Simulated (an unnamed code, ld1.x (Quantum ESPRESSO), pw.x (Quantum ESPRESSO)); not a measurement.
# Equation-of-state test of one TM potential (Rb)

* Element: rubidium (Rb)
* Generator: ld1.x (Quantum ESPRESSO) 7.5
* Type: norm-conserving Troullier–Martins (Kleinman–Bylander form)
* Functional: PBE
* Relativity: scalar-relativistic
* Frozen core: [Kr]
* Valence charge: 1
* Reference configuration: 4d0 5s0.75 5p0 (charge +0.25)
* Partial waves: 5p (bound, empty): rc 4.20 bohr; 4d (bound, empty): rc 4.20 bohr; 5s (bound): rc 2.54 bohr
* Local potential: the s channel
* Core correction: a·sin(br)/r model core, default radius (core density twice the valence density)

Crystal test: fcc Rb in pw.x 7.5, no spin, 8³ k-points, Fermi–Dirac smearing 0.01 Ry, cutoffs 50/200 Ry. The reference is all-electron LAPW (unnamed code) with the same functional, mesh and smearing; V0 and B0 come from Birch–Murnaghan fits to the pressures at five volumes. Errors are pseudo minus all-electron; Δ is the rms difference of the E(V) curves that follow from these fits, minima aligned, over ±6 % about the mean V0. Mesh and smearing are coarse, so the numbers serve the comparison and aren't converged zero-temperature values; the lattice is a test structure that the element need not adopt.

All-electron: a0 = 7.166 Å (V0 = 91.99 Å³/atom), B0 = 2.7 GPa.

Problem. How far does the potential miss the all-electron equation of state?

Solution. mean pressure error (GPa): -0.08; a0 (Å): 7.088; a0 error (%): -1.08; B0 error (%): +3.5; Δ (meV/atom): 1.8. This is a poor potential for the solid. The logarithmic derivative shows an extra or strongly shifted pseudo pole above the reference energy (s near 0.05 Ry).

| V (Å³/atom) | P all-electron (GPa) | P pseudo (GPa) |
| --- | --- | --- |
| 87.503 | 0.15 | 0.05 |
| 89.805 | 0.07 | -0.02 |
| 92.108 | -0.00 | -0.09 |
| 94.411 | -0.07 | -0.14 |
| 96.713 | -0.12 | -0.20 |

Problem. At the middle volume, how do free energy and pressure move when the wave cutoff is lowered (ecutrho kept at four times it)?

Solution.

```csv
cutoff (Ry),shift of F (meV/atom),shift of P (GPa)
22,+9.3,+0.01
30,+3.3,-0.01
40,+1.1,+0.01
```

The run at the middle volume (29 k-points, 11 iterations) took about 24 s on one core of a shared host (Neoverse-V1, 64 threads, 503 GiB, load 44).
